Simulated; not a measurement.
**Relaxing CuRe3**

Method: DFT PBE, scalar-relativistic, plane waves, PAW. Cutoff 420 eV, Γ-centred k mesh, Gaussian smearing, no spin polarisation in the final step.

CuRe3 was placed on the BiF3 (D0_3) structure type (Fm-3m, No. 225), with Cu in place of Bi, Re in place of F, at a guessed volume.

```xyz
4
Lattice="0.0000 3.1716 3.1716 3.1716 0.0000 3.1716 3.1716 3.1716 0.0000" Properties=species:S:1:pos:R:3 pbc="T T T"
Cu    0.0000    0.0000    0.0000
Re    3.1716    3.1716    3.1716
Re    1.5858    1.5858    1.5858
Re    4.7574    4.7574    4.7574
```

Cell and atoms relax at zero pressure; the relaxation can't lower the symmetry of the start. After a coarse first stage the cell is made exact in the group found at 0.06 Å.

The zero of energy is the elements' standard structures at the same level; no fitted shifts are applied.

(1) Describe the relaxed structure.

(2) What are its volume, energy, density and gap?

Answers

(1) It keeps Fm-3m (No. 225). The result has the BiF3 (D0_3) structure. Conventional cell: a = 6.129 Å. Cu has 8 Re at 2.65 Å and 6 Re at 3.06 Å; Re on Wyckoff site b (1 atom of the primitive cell) is coordinated by 8 Re at 2.65 Å and 6 Cu at 3.06 Å; Re on Wyckoff site c (2 atoms of the primitive cell) has 4 Cu at 2.65 Å, 4 Re at 2.65 Å and 6 Re at 3.06 Å.

```
Cu Re
1.0
     0.00000    3.06449    3.06449
     3.06449    0.00000    3.06449
     3.06449    3.06449    0.00000
Cu Re
1 3
Cartesian
  0.0000 0.0000 0.0000
  3.0645 3.0645 3.0645
  1.5322 1.5322 1.5322
  4.5967 4.5967 4.5967
```

(2) The volume per atom is 14.39 Å³ and the density is 17.95 g/cm³. The energy over the elements is 0.34 eV/atom. The gap on the 14×14×14 mesh is 0 eV (a metal).

The final run used a 14×14×14 mesh on its 4-atom cell and 0.10 eV smearing. For metals, differences of a few meV/atom aren't resolved. Spin–orbit coupling is left out. A structure relaxed within its symmetry needn't be a true minimum.

Cost: 3 runs of about 1.1 core-minutes in all, on Arm Neoverse V1 (shared hosts).